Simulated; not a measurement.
The calculation used an electronic-structure code, DFT PBE, scalar-relativistic, plane waves, PAW. All cells share a 420 eV cutoff and Γ-centred k meshes spaced at most about 0.3 Å⁻¹ (about 0.25 or finer for metals, 2π included). Spin is collinear.

These are static total energies at zero pressure.

Task: Order these relaxed structures of Mn5Cu by energy, lowest first, with the energy over the lowest of them.
A.
(opposed moments near 0.8 μB)
```
CELL_PARAMETERS angstrom
2.48918 0.00000 0.00000
-1.24459 2.15569 0.00000
0.00000 0.00000 12.38154
ATOMIC_POSITIONS crystal
Mn 0.33333 0.66667 0.82375
Mn 0.00000 0.00000 0.50000
Mn 0.66667 0.33333 0.17625
Cu 0.00000 0.00000 0.00000
Mn 0.66667 0.33333 0.66578
Mn 0.33333 0.66667 0.33422
```

B.
(opposed, unequal moments (Mn +2.5, Mn -2.0, Cu +0.2 μB))
```
CELL_PARAMETERS angstrom
5.96676 0.00000 0.00000
-2.98338 5.16737 0.00000
0.00000 0.00000 2.72060
ATOMIC_POSITIONS crystal
Mn 0.34545 0.34545 0.00000
Mn 0.00000 0.65455 0.00000
Mn 0.65455 0.00000 0.00000
Mn 0.66667 0.33333 0.50000
Mn 0.33333 0.66667 0.50000
Cu 0.00000 0.00000 0.50000
```

C.
(opposed, unequal moments (Mn +2.3, Cu +0.1, Mn -1.8 μB))
```
CELL_PARAMETERS angstrom
2.58970 0.00000 0.00000
0.00000 2.58970 0.00000
0.00000 0.00000 10.59452
ATOMIC_POSITIONS crystal
Mn 0.00000 0.00000 0.67653
Mn 0.00000 0.00000 0.32347
Mn 0.00000 0.00000 0.00000
Cu 0.50000 0.50000 0.50000
Mn 0.50000 0.50000 0.16023
Mn 0.50000 0.50000 0.83978
```

Result: C (0 meV/atom), A (11 meV/atom), B (480 meV/atom). Forms: C P4/mmm; A P-3m1; B P-62m. Counting all near atoms (those within 1.25 times the shortest distance at each site; a plus sign parts nearer from farther groups): C has Mn 12, Cu 12; A has Mn 12, Cu 12; B has Mn 6+2, Cu 6+2. All come from invented guesses. Even the lowest of the cells shown lies +0.13 eV/atom against the elements.

The k mesh leaves some 4 meV/atom of noise in the energy of each metallic cell. Another magnetic order may lie lower. Cells relaxed within their symmetry can be saddle points. Some structure types and database cells were kept out of the candidates from the start, so a known form may be missing.
